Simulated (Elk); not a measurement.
# Ti: how far the settings move the result

Aim: repeat a run on Ti with other settings (rgkmax 9) and see what moves. The runs shown use Elk.

Program: Elk 11.2.3 with local patches. Level of theory: DFT, PBE, all-electron APW+lo, Dirac cores, scalar-relativistic bands. These are calculated values, not measurements.

## (1) The system as given

It takes space group P6_3/mmc (No. 194, hexagonal). The conventional cell has a = 2.916 Å, b = 2.916 Å, c = 4.724 Å, α = 90.00°, β = 90.00°, γ = 120.00°. Ti (site symmetry -6m2) has 12 Ti at 2.90 to 2.92 Å as nearest neighbours.

As a file:

```xyz
2
Lattice="2.9162 0.0000 0.0000 -1.4581 2.5255 0.0000 0.0000 0.0000 4.7243" Properties=species:S:1:pos:R:3 pbc="T T T"
Ti    0.0000    1.6837    1.1811
Ti    1.4581    0.8418    3.5432
```

Elk's input and logs are in atomic units (hartree, bohr).

Atoms are numbered in the order of the input: Ti1, Ti2.

## (2) Reference

elk.in

```
tasks
  0
  10

xctype
  20

rgkmax
  7.0

gmaxvr
  12.0

lmaxapw
  8

lmaxo
  6

lmaxi
  3

nrmtscf
  1.5

nempty
  10

epspot
  1e-06

epsengy
  1e-05

maxscl
  120

lradstp
  4

swidth
  0.003

sppath
  './'

avec
  5.51084806988 0.00000000000 0.00000000000
  -2.75542403495 4.77253442492 0.00000000000
  0.00000000000 0.00000000000 8.92757387322

atoms
  1
  'Ti.in'
  2
  0.333333333000 0.666666667000 0.250000000000   0.000 0.000 0.000
  0.666666667000 0.333333333000 0.750000000000   0.000 0.000 0.000

ngridk
  10 10 6

wplot
  150 100 1
  -0.45 0.75
```

The species files are Elk's own, with the muffin-tin radius (rmt) typed in their fifth line:

```
Ti.in: 0.426401E-06    2.6000    49.1981    500    : rminsp, rmt, rmaxsp, nrmt
```

Run with:

```console
> OMP_NUM_THREADS=1 elk
```

The last loop of INFO.OUT:

```text
┌──────────────────┐
│ Loop number : 15 │
└──────────────────┘

Energies :
 Fermi                       :     0.26855646256082
 sum of occupied eigenvalues :     -997.64787627737
 electron kinetic            :      1723.9163474677
 core electron kinetic       :      1586.4703643223
 Coulomb                     :     -3347.1768414099
 Coulomb potential           :     -2612.2515792836
 nuclear-nuclear             :     -285.47758425991
 electron-nuclear            :     -3521.5770828446
 Hartree                     :      459.87782569470
 Madelung                    :     -2041.0510517681
 xc potential                :     -109.31264446148
 exchange                    :     -82.452216422405
 correlation                 :     -1.9179919578652
 electron entropic           :    -0.19019796508588E-02
 total energy                :     -1707.6326043021

Density of states at Fermi energy :    62.95260466
 (states/Hartree/unit cell)

Estimated indirect band gap :   0.1293635961E-02
 from k-point 7 to k-point 54
Estimated direct band gap   :   0.6313682975E-02
 at k-point 42

Charges :
 core                        :    20.00000000
 valence                     :    24.00000000
 interstitial                :    2.390991058
 muffin-tins (core leakage)
  species : 1 (Ti)
   atom 1                    :    20.80450447     ( -0.7732207159E-06)
   atom 2                    :    20.80450447     ( -0.7732207159E-06)
 total in muffin-tins        :    41.60900894
 total calculated charge     :    43.99916137
 total charge                :    44.00000000
 error                       :   0.8386256023E-03

┌──────────────────────────────┐
│ Self-consistent loop stopped │
└──────────────────────────────┘

Wrote STATE.OUT
```

Run time: 11 s. Hardware: 1 thread of Arm Neoverse V2, shared host; peak memory 0.05 GiB.

Result: no gap.

## (3) With rgkmax 9

Edit elk.in of step 2 so:

```diff
@@ -2,3 +2,2 @@
   0
-  10
 
@@ -8,3 +7,3 @@
 rgkmax
-  7.0
+  9
 
@@ -60,5 +59 @@
   10 10 6
-
-wplot
-  150 100 1
-  -0.45 0.75
```

Species files: radii unchanged.

Run with:

```console
> OMP_NUM_THREADS=1 elk
```

stdout:

```text
┌─────────────────────────────────┐
│ Elk code version 11.2.3 started │
└─────────────────────────────────┘

Info(readinput): the functional depends on the density's gradient
 twice the muffin-tin radial points are taken where nrmtscf is not given

┌──────────────────┐
│ Current task : 0 │
└──────────────────┘

Info(findsymcrys): atomic basis shift (lattice) :
   0.000000000      0.5000000000       0.000000000
See GEOMETRY.OUT for new atomic positions

┌──────────────────┐
│ Elk code stopped │
└──────────────────┘
```

INFO.OUT:

```text
┌─────────────────────────┐
│ Elk code version 11.2.3 │
└─────────────────────────┘

All units are atomic (Hartree, Bohr, etc.)

┌─────────────────────────────────────────────────┐
│ Ground-state run starting from atomic densities │
└─────────────────────────────────────────────────┘

Lattice vectors :
   5.510848070       0.000000000       0.000000000
  -2.755424035       4.772534425       0.000000000
   0.000000000       0.000000000       8.927573873

Reciprocal lattice vectors :
   1.140148527      0.6582650587      -0.000000000
   0.000000000       1.316530117       0.000000000
   0.000000000      -0.000000000      0.7037953868

Unit cell volume      :    234.8015504
Brillouin zone volume :    1.056424938

Muffin-tin inner radius fraction :   0.1000000000E-01

Nuclei treated as point charges

Species : 1 (Ti)
 parameters loaded from : Ti.in
 name : titanium
 nuclear charge    :   -22.00000000
 electronic charge :    22.00000000
 atomic mass :    87256.20317
 muffin-tin radius :    2.600000000
 number of radial points in muffin-tin :    749
 inner part over the whole radius :   0.9767884305E-02
 number on inner part of muffin-tin    :    533
 approximate nuclear radius :   0.6805665174E-04
 number of mesh points to nuclear radius :    257
 atomic positions (lattice), magnetic fields (Cartesian) :
  1 :   0.33333333  0.16666667  0.25000000    0.00000000  0.00000000  0.00000000
  2 :  -0.33333333 -0.16666667 -0.25000000    0.00000000  0.00000000  0.00000000

Total number of atoms per unit cell :    2
Total muffin-tin volume :    147.2443533
 ratio of muffin-tin to unit cell volume :   0.6271012820

Spin treatment :
 spin-unpolarised

Number of Bravais lattice symmetries :   24
Number of crystal symmetries         :   24
Crystal has inversion symmetry
Real symmetric eigensolver will be used

k-point grid :     10    10     6
k-point offset :    0.000000000       0.000000000       0.000000000
k-point set is reduced with full crystal symmetry group
Total number of k-points :       56

Muffin-tin radius times maximum |G+k| :    9.000000000
 using average radius
Maximum |G+k| for APW functions       :    3.461538462
Maximum (1/2)|G+k|²                   :    5.991124260
Maximum |G| for potential and density :    12.00000000
Constant for pseudocharge density :    8
 order of it for each species :   15
 order of it for pair densities of each species (exact exchange by exxq0 0: 15) :   15
Radial integration step length :    4

G-vector grid sizes :     24    24    35
Number of G-vectors :     6791

Maximum angular momentum used for
 APW functions            :    8
 outer part of muffin-tin :    6
 inner part of muffin-tin :    3

Total nuclear charge    :   -44.00000000
Total core charge       :    20.00000000
Total valence charge    :    24.00000000
Total excess charge     :    0.000000000
Total electronic charge :    44.00000000

Effective Wigner radius, rₛ :    1.084059762

Number of empty states         :     20
Total number of valence states :     33
Total number of core states    :     20

Third-order local-orbitals added for an l without core states : T
Total number of local-orbitals :     36

Exchange-correlation functional :     20     0     0
 Perdew-Burke-Ernzerhof, Phys. Rev. Lett. 77, 3865 (1996)
 gradient requirement :    1
 generalised gradient approximation (GGA)

Smearing type :    3
 Fermi-Dirac
Smearing width :   0.3000000000E-02
Effective electronic temperature (K) :    947.3250744

Mixing type :    3
 Broyden mixing, J. Phys. A: Math. Gen. 17, L317 (1984)

Kohn-Sham potential initialised from atomic data

┌──────────────────────────────┐
│ Self-consistent loop started │
└──────────────────────────────┘

┌─────────────────┐
│ Loop number : 1 │
└─────────────────┘

Energies :
 Fermi                       :     0.19789857773835
 sum of occupied eigenvalues :     -999.73992884994
 electron kinetic            :      1721.2292091809
 core electron kinetic       :      1586.8410735715
 Coulomb                     :     -3345.0480242368
 Coulomb potential           :     -2613.3139035081
 nuclear-nuclear             :     -285.47758425991
 electron-nuclear            :     -3515.4337882818
 Hartree                     :      455.86334830495
 Madelung                    :     -2038.3910724827
 xc potential                :     -107.65523452269
 exchange                    :     -82.185297524577
 correlation                 :     -1.9193692698505
 electron entropic           :    -0.14803337221159E-02
 total energy                :     -1707.9249621841

Density of states at Fermi energy :    48.20982072
 (states/Hartree/unit cell)

Estimated indirect band gap :   0.3196930075E-02
 from k-point 17 to k-point 7
Estimated direct band gap   :   0.8730360147E-02
 at k-point 41

Charges :
 core                        :    20.00000000
 valence                     :    24.00000000
 interstitial                :    2.589016062
 muffin-tins (core leakage)
  species : 1 (Ti)
   atom 1                    :    20.70549197     ( -0.7732197354E-06)
   atom 2                    :    20.70549197     ( -0.7732197354E-06)
 total in muffin-tins        :    41.41098394
 total calculated charge     :    43.99963737
 total charge                :    44.00000000
 error                       :   0.3626331421E-03

┌─────────────────┐
│ Loop number : 2 │
└─────────────────┘

Energies :
 Fermi                       :     0.19842179930558
 sum of occupied eigenvalues :     -999.74868287454
 electron kinetic            :      1721.2012780698
 core electron kinetic       :      1586.7929380832
 Coulomb                     :     -3345.1058151914
 Coulomb potential           :     -2613.2846248900
 nuclear-nuclear             :     -285.47758425991
 electron-nuclear            :     -3515.5800633458
 Hartree                     :      455.95183241432
 Madelung                    :     -2038.4635027464
 xc potential                :     -107.66533605432
 exchange                    :     -82.191273499443
 correlation                 :     -1.9193444540496
 electron entropic           :    -0.14870008026501E-02
 total energy                :     -1708.0166420759

Density of states at Fermi energy :    48.43489446
 (states/Hartree/unit cell)

Estimated indirect band gap :   0.3173108267E-02
 from k-point 17 to k-point 7
Estimated direct band gap   :   0.8886274567E-02
 at k-point 41

Charges :
 core                        :    20.00000000
 valence                     :    24.00000000
 interstitial                :    2.584752592
 muffin-tins (core leakage)
  species : 1 (Ti)
   atom 1                    :    20.70762370     ( -0.7732193392E-06)
   atom 2                    :    20.70762370     ( -0.7732193392E-06)
 total in muffin-tins        :    41.41524741
 total calculated charge     :    43.99963533
 total charge                :    44.00000000
 error                       :   0.3646747502E-03

RMS change in Kohn-Sham potential (target) :   0.2692015431     (  0.1000000000E-05)
Absolute change in total energy (target)   :   0.9167989187E-01 (  0.1000000000E-04)

[... loops left out ...]

┌──────────────────┐
│ Loop number : 15 │
└──────────────────┘

Energies :
 Fermi                       :     0.28528294345720
 sum of occupied eigenvalues :     -996.88520512307
 electron kinetic            :      1723.9043611478
 core electron kinetic       :      1586.4737699840
 Coulomb                     :     -3347.1690415722
 Coulomb potential           :     -2611.4761368122
 nuclear-nuclear             :     -285.47758425991
 electron-nuclear            :     -3521.5860025571
 Hartree                     :      459.89454524480
 Madelung                    :     -2041.4309731661
 xc potential                :     -109.31342945873
 exchange                    :     -82.452807429076
 correlation                 :     -1.9179222126453
 electron entropic           :    -0.18983704109561E-02
 total energy                :     -1707.6373084365

Density of states at Fermi energy :    62.82486616
 (states/Hartree/unit cell)

Estimated indirect band gap :   0.1400676473E-02
 from k-point 7 to k-point 54
Estimated direct band gap   :   0.6312504167E-02
 at k-point 42

Charges :
 core                        :    20.00000000
 valence                     :    24.00000000
 interstitial                :    2.378665694
 muffin-tins (core leakage)
  species : 1 (Ti)
   atom 1                    :    20.81066715     ( -0.7732207212E-06)
   atom 2                    :    20.81066715     ( -0.7732207212E-06)
 total in muffin-tins        :    41.62133431
 total calculated charge     :    43.99951225
 total charge                :    44.00000000
 error                       :   0.4877512140E-03

RMS change in Kohn-Sham potential (target) :   0.5629073627E-08 (  0.1000000000E-05)
Absolute change in total energy (target)   :   0.2546116548E-05 (  0.1000000000E-04)

Convergence targets achieved

┌──────────────────┐
│ Loop number : 16 │
└──────────────────┘

Energies :
 Fermi                       :     0.28528293884623
 sum of occupied eigenvalues :     -996.88520526332
 electron kinetic            :      1723.9043609569
 core electron kinetic       :      1586.4737699092
 Coulomb                     :     -3347.1690415224
 Coulomb potential           :     -2611.4761367939
 nuclear-nuclear             :     -285.47758425991
 electron-nuclear            :     -3521.5860024888
 Hartree                     :      459.89454522627
 Madelung                    :     -2041.4309731255
 xc potential                :     -109.31342942638
 exchange                    :     -82.452807426506
 correlation                 :     -1.9179222121896
 electron entropic           :    -0.18983706073373E-02
 total energy                :     -1707.6373085748

Density of states at Fermi energy :    62.82487262
 (states/Hartree/unit cell)

Estimated indirect band gap :   0.1400672668E-02
 from k-point 7 to k-point 54
Estimated direct band gap   :   0.6312503816E-02
 at k-point 42

Charges :
 core                        :    20.00000000
 valence                     :    24.00000000
 interstitial                :    2.378665686
 muffin-tins (core leakage)
  species : 1 (Ti)
   atom 1                    :    20.81066716     ( -0.7732210943E-06)
   atom 2                    :    20.81066716     ( -0.7732210943E-06)
 total in muffin-tins        :    41.62133431
 total calculated charge     :    43.99951225
 total charge                :    44.00000000
 error                       :   0.4877505865E-03

┌──────────────────────────────┐
│ Self-consistent loop stopped │
└──────────────────────────────┘

Wrote STATE.OUT
```

It took 16 s on 1 thread of Arm Neoverse V2, shared host; peak memory 0.05 GiB.

Result: no gap.

## (4) Side by side

| run | total energy (Ha) | sphere charge Ti1 (e) |
| --- | --- | --- |
| reference (PBE) | -1707.6326 | 20.805 |
| changed (PBE) | -1707.6373 | 20.811 |

## (5) What came out

| quantity | value |
| --- | --- |
| change of total energy | -64.0 meV/atom |
| largest change of a sphere charge | 0.006 e |
| gap | none → none |

In words: The total energy moves by -64.0 meV/atom, so one of the two runs is far from converged in its basis. Sphere charges move by at most 0.006 e.
